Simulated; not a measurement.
**AgBr: equation of state**

An exercise on one series of results from a longer session: the logs are not shown, and one member is left open.

Computed with an electronic-structure code (DFT PBE, scalar-relativistic, unless a step's input says otherwise).

1 further run of the same task is left out (set aside as unsound or not needed).

## The starting structure

The structure is cubic, space group F-43m (No. 216). The conventional cell has a = 6.313 Å, b = 6.313 Å, c = 6.313 Å, α = 90.00°, β = 90.00°, γ = 90.00°. Ag (site symmetry -43m) is surrounded by 4 Br at 2.73 Å. Around Br (site symmetry -43m) lie 4 Ag at 2.73 Å.

As a file:

```cif
data_structure
_symmetry_space_group_name_H-M 'F-43m'
_symmetry_Int_Tables_number 216
_cell_length_a 6.3131
_cell_length_b 6.3131
_cell_length_c 6.3131
_cell_angle_alpha 90.000
_cell_angle_beta 90.000
_cell_angle_gamma 90.000
_cell_volume 251.61
loop_
_atom_site_label
_atom_site_type_symbol
_atom_site_symmetry_multiplicity
_atom_site_Wyckoff_symbol
_atom_site_fract_x
_atom_site_fract_y
_atom_site_fract_z
_atom_site_occupancy
Ag1 Ag 4 a 0.00000 0.00000 0.00000 1
Br1 Br 4 d 0.25000 0.25000 0.75000 1
```

The file gives the conventional cell by its symmetry; the runs use the cell typed in the input.

The cell was relaxed by PAW from a hypothetical start (zincblende type); it needn't be the stable phase of this composition.

Atoms are numbered in the order of the input: Ag1, Br2.

The first run:

input.yaml

```yaml
crystal:
  lattice:
    - [0.0, 3.1030337048, 3.1030337048]
    - [3.1030337048, 0.0, 3.1030337048]
    - [3.1030337048, 3.1030337048, 0.0]
  atoms:
    - { symbol: Ag, position: [0.0, 0.0, 0.0] }
    - { symbol: Br, position: [0.25, 0.25, 0.25] }
kpoints:
  mp_grid: { grid: [10, 10, 10] }
scf:
  occupations: { method: fermi_dirac, width: 0.05 }
hamiltonian:
  xc: pbe
  pseudopotentials: { kind: all_electron, lapw: { basis_error: 0.0005 } }
output:
  forces: true
  stress: true
  eigenvalues: true
```

Steps of the session up to this table: Volume × 0.95, LAPW; Volume × 0.95, PAW; Volume × 0.95, crystal datasets; Volume × 0.975, LAPW; Volume × 0.975, PAW; Volume × 1.025, LAPW; Volume × 1.025, PAW; Volume × 1.05, LAPW; Volume × 1.05, PAW; Volume × 1.05, crystal datasets.

One of the session's tables, all rows but one given; the rest of the session is left out.

It belongs to the step «Fits». 

| method | volume (Å³/atom) | gap on the k mesh (eV) |
| --- | --- | --- |
| LAPW | 29.879 | 1.07 |
| LAPW | 30.665 | 1.10 |
| LAPW | 31.451 | 1.13 |
| LAPW | 32.237 | ? |
| LAPW | 33.024 | 1.18 |
| PAW | 29.879 | 1.07 |
| PAW | 30.665 | 1.10 |
| PAW | 31.451 | 1.13 |
| PAW | 32.237 | 1.15 |
| PAW | 33.024 | 1.18 |
| crystal datasets | 29.879 | 1.07 |
| crystal datasets | 31.451 | 1.13 |
| crystal datasets | 33.024 | 1.18 |

Q: Estimate the row for LAPW, 32.237 from the others.

The run gave: gap on the k mesh (eV): 1.16. In the column «gap on the k mesh (eV)» it lies between PAW, 32.237 (1.15) and LAPW, 33.024 (1.18).

Limits of these values: Warnings in the runs' records: gradients without spin orbit, crystal datasets made.

Time and hardware: 13 timed runs behind this (inputs of 2 atoms) needed 4.8 to 34 s of wall time each (median 16 s), on one thread (processor not recorded). The program was a development build.
